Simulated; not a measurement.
ZrAs in the WC-type structure

Method: r²SCAN, scalar-relativistic; no spin polarisation; PAW, 500 eV, 10×10×10 k-mesh, Gaussian smearing of 0.05 eV. The datasets are the program's generated set soft_2.

```yaml
crystal:
  lattice:
    - [3.68837, 0.00000, 0.00000]
    - [-1.84419, 3.19422, 0.00000]
    - [0.00000, 0.00000, 3.51771]
  atoms:
    - { symbol: Zr, position: [0.00000, 0.00000, 0.00000] }
    - { symbol: As, position: [0.66667, 0.33333, 0.50000] }
```

The start was a prototype's sites filled with these elements. The Crystallography Open Database lists the compound in space group P63/mmc, so this is a trial structure.

The run above is the reference. The same cell was run again with other input settings; several of them aren't fit for production, so the rows show the settings' effect and aren't properties of the material.

| keys changed | outcome | ΔE (meV/atom) | P (GPa) | gap on the mesh (eV) | cell moment (μB) | largest force component (eV/Å) | SCF iterations | rough core-seconds | new warnings |
| --- | --- | --- | --- | --- | --- | --- | --- | --- | --- |
| none (reference) | converged | 0.0 | 0.0 | metal | – | 0.000 | – | – | – |
| scf.occupations.method: "gaussian" → "tetrahedron"; scf.occupations.width: 0.05 → null | converged | -0.2 | 0.0 | metal | – | 0.000 | 7 | 12 | band table not solved further; tetrahedron derivatives may miss energy slope |
| scf.mixing.algorithm: "anderson"; scf.mixing.beta: 0.7; scf.mixing.ndim: 2; scf.occupations.width: 0.05 → 0.001 | converged | 0.2 | 0.0 | metal | – | 0.000 | 13 | 20 | – |
| scf.occupations.width: 0.05 → 0.005; basis.ecutwfc: 500 → "800 eV"; accuracy: "low" | converged | -2.0 | 0.0 | metal | – | 0.000 | 7 | 23 | – |
| scf.convergence.dr2_threshold: 1e-11 | converged | 0.0 | 0.0 | metal | – | 0.000 | 10 | 15 | – |
| basis.xc_grid: 1 | converged | -0.1 | 0.0 | metal | – | 0.000 | 7 | 11 | – |

These changes also left energy (to 0.1 meV/atom), pressure, gap, moment and forces as in the reference: scf.n_extra_bands: 4; basis.xc_grid: 2.

ΔE is the energy with the smearing extrapolated to zero. It is left out where the change alters the Hamiltonian or the spin treatment. The varied runs start from atomic densities (corrected by the program's trained start where that serves), with the default search for lower states unless a row changes it.

Question: What happens with these changes: scf.occupations.method: "gaussian" → "cold"; scf.occupations.width: 0.05 → 0.01; scf.algorithm: "density_mixing"?

Answer: outcome converged, ΔE (meV/atom) 0.2, P (GPa) 0.0, gap on the mesh (eV) metal, largest force component (eV/Å) 0.000, SCF iterations 7, rough core-seconds 18.

Question: What happens with these changes: accuracy: "high"; basis.ecutrho_ratio: 4 → 8; hamiltonian.hubbard: {"sites": [{"species": "Zr", "l": "d", "u_eff": 6.0}], "double_counting": "fll"}?

Answer: outcome converged, P (GPa) 6.8, gap on the mesh (eV) metal, largest force component (eV/Å) 0.000, SCF iterations 12, rough core-seconds 40, new warnings filled band counts differ across k points.

1 further run (cut off, refused for memory, with changed atoms or starts, or in doubt) is left out.

Of the reference: The cell is a metal with an odd number of electrons, and spin polarisation wasn't tried.

Hardware for the timed runs behind this: 2 threads of Arm Neoverse V2. The hosts were shared, and the program was a development build.
